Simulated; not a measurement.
**Be started on a Ga site in wurtzite GaN, 96 atoms, charge 0**

All numbers come from an electronic-structure code (PAW, plane waves, no spin–orbit coupling) at the single k point (¼, ¼, ¼) without its symmetry partners. The atoms were relaxed with PBEsol in a fixed cell; other functionals are single points on those atoms unless said otherwise. The valence top and gap of the host come from its small cell on a dense mesh, with the band extrema sought between the mesh points, lined up by the mean potential, PBEsol gap 1.87 eV, r²SCAN gap 2.35 eV.

Cell: a = 9.548 Å, b = 11.025 Å, c = 10.371 Å, α = 90.00°, β = 90.00°, γ = 90.00°.

Nearest atoms after relaxation, from the placed atom (for vacancies from the middle of the vacant sites): N at 1.81 Å, N at 1.81 Å, N at 1.83 Å, N at 1.84 Å, Ga at 3.10 Å, Ga at 3.11 Å, Ga at 3.11 Å, Ga at 3.12 Å.

Chemical potentials μ are those of reference phases of the elements at zero temperature by the same functional (the usual solids, diamond for C, grey Sn, and the molecules H2, N2, O2, F2, Cl2, Br2 and S8).

| functional | E(defect) − E(host) − Σ nμ + q·E_VBM (eV) | monopole (eV) | alignment (eV) | formation energy at E_F = VBM (eV) | moment (μB) | wall time, shared host |
| --- | --- | --- | --- | --- | --- | --- |
| PBEsol | 1.13 | 0.00 | 0.00 | 1.13 | 0.9 | 13 s on NVIDIA GB300 (relaxation) |
| r²SCAN | 1.29 | 0.00 | 0.00 | 1.29 | 1.0 | 11 s on NVIDIA GB300 |

r²SCAN one-electron levels near the gap (the ten most localised at most), from the host's valence top:

```tsv
level (eV)	spin	filling	atoms sharing it	element of the atom with most weight
-0.24	up	1.00	57.6	spread
-0.22	down	1.00	56.5	spread
-0.18	up	0.99	59.8	spread
-0.08	down	0.01	54.9	spread
```

PBEsol tends to spread a hole over several anions where a hybrid would trap it on one, and single points on PBEsol atoms lack that distortion.

All elements are taken at their own reference at once; growth conditions shift these energies, within the limits that competing phases set.

One k point and a cell of this size can leave errors of several tenths of an eV in such numbers.
